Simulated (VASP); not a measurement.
# MoS2 in VASP: notebook, part 2 of 2

VASP 6.6.1. The steps go on from the part before.

### 4 Single point, PBE+D3(BJ) (the lower layer alone in the bilayer's cell)

INCAR

```
PREC     = Accurate       # precision mode
ENCUT    = 520            # plane-wave cutoff, eV
EDIFF    = 1E-6           # SCF threshold, eV
ISMEAR   = 0              # smearing method
SIGMA    = 0.05           # smearing width, eV
LREAL    = False          # projectors in reciprocal space
LASPH    = True           # aspherical terms in the spheres
NELM     = 100            # most SCF steps
ALGO     = Normal         # electronic algorithm
ISIF     = 2              # what is computed and relaxed
LWAVE    = False          # write WAVECAR
LCHARG   = False          # write CHGCAR
LDIPOL   = True         
IDIPOL   = 3            
DIPOL    = 0.5 0.5 0.255
GGA      = PE             # functional
IVDW     = 12             # dispersion correction
NBANDS   = 20             # bands
```

KPOINTS

```
regular mesh
0
Gamma
  9 9 1
```

POSCAR

```
MoS2
1.0
    3.1540364383      0.0000000000      0.0000000000
   -1.5770182191      2.7314756800      0.0000000000
    0.0000000000      0.0000000000     23.7698264192
Mo S
1 2
Direct
    0.0000000000      0.0000000000      0.2552587679
    0.3333333333      0.6666666667      0.3212018916
    0.3333333333      0.6666666667      0.1893156442
```

Potentials or basis: VASP PAW PBE potentials, release 64 (Mo_sv, S).

Command:

```sh
$ cat potpaw_PBE.64/Mo_sv/POTCAR potpaw_PBE.64/S/POTCAR > POTCAR
$ mpirun -np 1 vasp_std > vasp.out
```

OUTCAR:

```text
PREC = Accurate
   ENCUT = 520
   EDIFF = 1E-6
   ISMEAR = 0
   LREAL = False
   LASPH = True
   NELM = 100
   ISIF = 2
   GGA = PE
   IVDW = 12
 IVDW          = 12

 ion  position               nearest neighbor table
   1  0.000  0.000  0.255-   2 2.40   3 2.40   2 2.40   3 2.40   2 2.40   3 2.40
   2  0.333  0.667  0.321-   1 2.40   1 2.40   1 2.40
   3  0.333  0.667  0.189-   1 2.40   1 2.40   1 2.40

  LATTYP: Found a hexagonal cell.
 ALAT       =     3.1540364383
 C/A-ratio  =     7.5363195335

  Lattice vectors:

 A1 = (   3.1540364383,   0.0000000000,   0.0000000000)
 A2 = (  -1.5770182191,   2.7314756800,   0.0000000000)
 A3 = (   0.0000000000,   0.0000000000,  23.7698264192)

Analysis of symmetry for initial positions (statically):
=====================================================================
 Subroutine PRICEL returns:
 Original cell was already a primitive cell.

 Routine SETGRP: Setting up the symmetry group for a
 hexagonal supercell.

 Subroutine GETGRP returns: Found 12 space group operations
 (whereof  6 operations were pure point group operations)
 out of a pool of 24 trial point group operations.

The static configuration has the point symmetry C_3v.
 The point group associated with its full space group is D_3h.
[... 161 lines left out ...]
 fundamental gap:      1.7810065774
 Fermi energy:        -2.2529247102

 k-point     1 :       0.0000    0.0000    0.0000
  band No.  band energies     occupation
      1     -63.4013      2.00000
      2     -37.5611      2.00000
      3     -37.3228      2.00000
      4     -37.3228      2.00000
      5     -16.7273      2.00000
      6     -15.4252      2.00000
[... 265 lines left out ...]
     19       5.0597      0.00000
     20       7.0800      0.00000

------------------------ aborting loop because EDIFF is reached ----------------------------------------

 vacuum level on the upper side and lower side of the slab       (xc-potential included)        -0.011        -0.011

 Edisp (eV)   -0.95781

 E8    (eV) :    -0.4144

  FORCE on cell =-STRESS in cart. coord.  units (eV):
  Direction    XX          YY          ZZ          XY          YZ          ZX
  --------------------------------------------------------------------------------------
  -------------------------------------------------------------------------------------
  Total      -0.03960    -0.03960    -0.06430    -0.00000     0.00000    -0.00000
  in kB      -0.30983    -0.30983    -0.50311    -0.00000     0.00000    -0.00000
  external pressure =       -0.37 kB  Pullay stress =        0.00 kB

 VOLUME and BASIS-vectors are now :
 -----------------------------------------------------------------------------
  energy-cutoff  :      520.00
  volume of cell :      204.78
      direct lattice vectors                 reciprocal lattice vectors
     3.154036438  0.000000000  0.000000000     0.317054042  0.183051236  0.000000000
    -1.577018219  2.731475680  0.000000000     0.000000000  0.366102472  0.000000000
     0.000000000  0.000000000 23.769826419     0.000000000  0.000000000  0.042070143

 POSITION                                       TOTAL-FORCE (eV/Angst)
 -----------------------------------------------------------------------------------
      0.00000      0.00000      6.06746         0.000000      0.000000      0.000000
     -0.00000      1.82098      7.63491        -0.000000      0.000000     -0.012311
     -0.00000      1.82098      4.50000        -0.000000      0.000000      0.012311
 -----------------------------------------------------------------------------------
    total drift:                                0.000000     -0.000000      0.000007

  FREE ENERGIE OF THE ION-ELECTRON SYSTEM (eV)
  ---------------------------------------------------
  free  energy   TOTEN  =       -22.8016421974 eV

  energy  without entropy=      -22.8016421974  energy(sigma->0) =      -22.80164220

 vacuum level on the upper side and lower side of the slab         3.269         3.270
```

OSZICAR:

```text
N       E                     dE             d eps       ncg     rms          rms(c)
DAV:   1     0.154815051079E+03    0.15482E+03   -0.13295E+04   640   0.101E+03
DAV:   2    -0.111737573786E+02   -0.16599E+03   -0.16304E+03   660   0.227E+02
DAV:   3    -0.231396193049E+02   -0.11966E+02   -0.11865E+02   628   0.547E+01
[... 14 lines left out ...]
DAV:  18    -0.218438135100E+02   -0.41109E-04   -0.18029E-06   496   0.483E-03    0.276E-03
DAV:  19    -0.218438237639E+02   -0.10254E-04   -0.32941E-07   472   0.261E-03    0.664E-04
DAV:  20    -0.218438283590E+02   -0.45950E-05   -0.14936E-07   392   0.116E-03    0.402E-04
DAV:  21    -0.218438302707E+02   -0.19117E-05   -0.62964E-08   388   0.589E-04    0.187E-04
DAV:  22    -0.218438306554E+02   -0.38474E-06   -0.70331E-09   332   0.247E-04
   1 F= -.22801642E+02 E0= -.22801642E+02  d E =-.630342E-20
```

stdout:

```text
POSCAR found type information on POSCAR MoS
 POSCAR found :  2 types and       3 ions
 scaLAPACK will be used
 LDA part: xc-table for (Slater+PW92), standard interpolation
 POSCAR, INCAR and KPOINTS ok, starting setup
 FFT: planning ... GRIDC
 FFT: planning ... GRID_SOFT
 FFT: planning ... GRID
 WAVECAR not read
 entering main loop
```

It took 42 s on 1 thread of Intel Xeon Platinum 8488C (Sapphire Rapids), shared host; peak memory 0.31 GiB.

What came out:

```yaml
Free_energy: -22.8016 eV
Largest_force: 0.012 eV/Å
Band_gap_on_the_k_mesh: 1.78 eV, direct
Dispersion_energy_per_atom: -0.319 eV
```

Forces on the atoms (eV/Å):
```
Mo   0.000  0.000  0.000
S    0.000  0.000 -0.012
S    0.000  0.000  0.012
```
